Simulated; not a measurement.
Crystal: AlP.

```
Al P
1.0
     3.11911    0.00000    0.00000
     0.00000    3.11911    0.00000
     0.00000    0.00000    3.11911
Al P
1 1
Direct
  0.00000 0.00000 0.00000
  0.50000 0.50000 0.50000
```

The cell was built by a generator and needn't be a form met in nature.

```yaml
Program: an electronic-structure code
Task: relaxation of cell and atoms
Functional: HF
Potentials_or_basis: built-in PAW
Cutoff: "420 eV (not typed: the program's choice for these potentials)"
k_mesh: 5 × 5 × 5
Occupations: fermi-dirac, width 0.05 eV
Spin: no spin polarisation
```

At the start: volume 15.17 Å³/atom.

Q: How do energy, volume and symmetry change on relaxing?

A: It ends after 4 steps and the volume is 15.99 Å³/atom (+5.4 %); space group Pm-3m (No. 221, to 0.05 Å).

Step by step:
| step | energy change (eV) | largest force (eV/Å) | volume (Å³) |
| --- | --- | --- | --- |
| 1 | 0.0000 | 0.0000 | 30.35 |
| 2 | -0.0265 | 0.0000 | 32.15 |
| 3 | -0.0268 | 0.0000 | 31.98 |
| 4 | -0.0276 | 0.0000 | 31.98 |

Final structure:
```
Al P
1.0
     3.17419    0.00000    0.00000
     0.00000    3.17419    0.00000
     0.00000    0.00000    3.17419
Al P
1 1
Direct
  0.00000 0.00000 0.00000
  0.50000 0.50000 0.50000
```

Caveat: the k mesh is coarse (spacing up to 0.40 Å⁻¹), so the values aren't converged, least of all with exact exchange; the plane-wave basis is chosen anew once the cell has moved, so the energies of steps on either side of that aren't comparable; the PAW data sets come from PBE, with cores solved anew for the run's functional, which leaves a small shift of forces and pressure.

Run time: the HF cell relaxation behind this (2 atoms in its input) took 77 s on one NVIDIA H100 GPU, with 2 threads of AMD EPYC 7R13 (Zen 3). The host was shared, so the time is rough. The program was a development build.
